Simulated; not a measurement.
Level of theory: DFT PBE, scalar-relativistic, plane waves, PAW. All cells share a 420 eV cutoff and Γ-centred k meshes spaced at most about 0.3 Å⁻¹ (about 0.25 or finer for metals, 2π included). No spin polarisation.

All energies are static (0 K, no zero-point motion).

Two relaxed structures of ZrPb2O5:

A.

```
Zr Pb O
1.0
     1.85532    1.07117    9.22822
    -1.85532    1.07117    9.22822
     0.00000   -2.14233    9.22822
Zr Pb O
1 2 5
Direct
  0.00000 0.00000 0.00000
  0.77820 0.77820 0.77820
  0.22180 0.22180 0.22180
  0.30824 0.30824 0.30824
  0.91853 0.91853 0.91853
  0.08147 0.08147 0.08147
  0.69176 0.69176 0.69176
  0.50000 0.50000 0.50000
```

B.

```
Zr Pb O
1.0
     2.07347   -5.86678    0.00000
     2.07347    5.86678    0.00000
     0.00000    0.00000   11.30157
Zr Pb O
2 4 10
Cartesian
  2.0735 3.8137 2.8254
  2.0735 -3.8137 8.4762
  2.0735 -4.3002 0.7840
  2.0735 -4.3002 4.8667
  2.0735 4.3002 10.5175
  2.0735 4.3002 6.4348
  2.0735 5.2245 1.3327
  2.0735 5.2245 4.3181
  2.0735 2.3284 4.5410
  2.0735 2.3284 1.1098
  2.0735 -5.2245 9.9689
  2.0735 -5.2245 6.9835
  2.0735 -2.3284 10.1917
  2.0735 -2.3284 6.7606
  2.0735 2.5333 8.4762
  2.0735 -2.5333 2.8254
```

Task: Which would you expect to be lower, and how large is the difference?

Result: B is lower, by 48 meV/atom. A has space group R-3m (No. 166), 13.8 Å³/atom and no gap on its mesh; B has space group Cmcm (No. 63), 17.2 Å³/atom and no gap. Counting O atoms around Pb and Zr (those within 1.25 times the shortest such distance or 1.15 times the sum of covalent radii; a plus sign parts nearer from farther groups), A has Zr 8, Pb 4+3 and B has Zr 6, Pb 4+2. The lower one is the more open, so pressure narrows the difference. In A, Zr is surrounded by 8 O at 2.25–2.26 Å; around Pb lie 4 O at 2.30–2.39 Å and 3 O at 2.63 Å; O on a site of symmetry 3m is surrounded by 3 Zr at 2.25 Å, 1 Pb at 2.39 Å and 6 O at 2.55–2.65 Å; 2 more sites not described. In B, around Zr lie 4 O at 2.05–2.13 Å and 2 O at 2.27 Å; Pb is surrounded by 4 O at 2.23–2.31 Å and 2 O at 2.70–2.73 Å; O on a site of symmetry m has 1 Zr at 2.05 Å and 2 Pb at 2.28–2.31 Å; 2 more sites not described. Both come from invented guesses. The lowest form computed isn't among them: it has space group Pmmn (No. 59), 17.3 Å³/atom and lies 8 meV/atom below the best shown.

Spin–orbit coupling, which can matter for Pb, is left out. Cells relaxed within their symmetry can be saddle points. Some structure types and database cells were kept out of the candidates from the start, so a known form may be missing.
